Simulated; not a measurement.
In DyN (rock salt type) the Dy atom of the primitive cell, with all its periodic images, is moved by 0.02 Å along x.

```
CELL_PARAMETERS angstrom
0.00000 2.45250 2.45250
2.45250 0.00000 2.45250
2.45250 2.45250 0.00000
ATOMIC_POSITIONS crystal
Dy 0.99592 0.00408 0.00408
N 0.50000 0.50000 0.50000
```

Computed with PBE, all-electron LAPW, scalar-relativistic with a first-order correction to Dirac's equation for the inner shells Dy 4p, Dy 4d and those below them, point nucleus in a development build.

k-mesh 8×8×8 Γ-centred; Fermi–Dirac smearing of 0.1 eV; no spin polarisation; no spin–orbit coupling.

Q: What force results, and what does it mean for the zone-centre vibration?

A: The force on it along the displacement is -0.0453 eV/Å, a force constant of 2.27 eV/Å². The cell stands under a pressure of -3.4 GPa, which shifts the constant from its value at the relaxed volume. With the reduced mass of 12.90 u the zone-centre optical mode lies at 219 cm⁻¹ (6.55 THz) in this finite-step estimate.

```json
{"atom": "Dy1", "Fx (eV/Å)": "-0.0453", "Fy (eV/Å)": "0.0000", "Fz (eV/Å)": "0.0000"}
{"atom": "N2", "Fx (eV/Å)": "0.0453", "Fy (eV/Å)": "0.0000", "Fz (eV/Å)": "0.0000"}
```

The k-mesh is modest, so these values aren't fully converged in k. The open f shell is treated without spin here, so this is a model state and not the ground state.
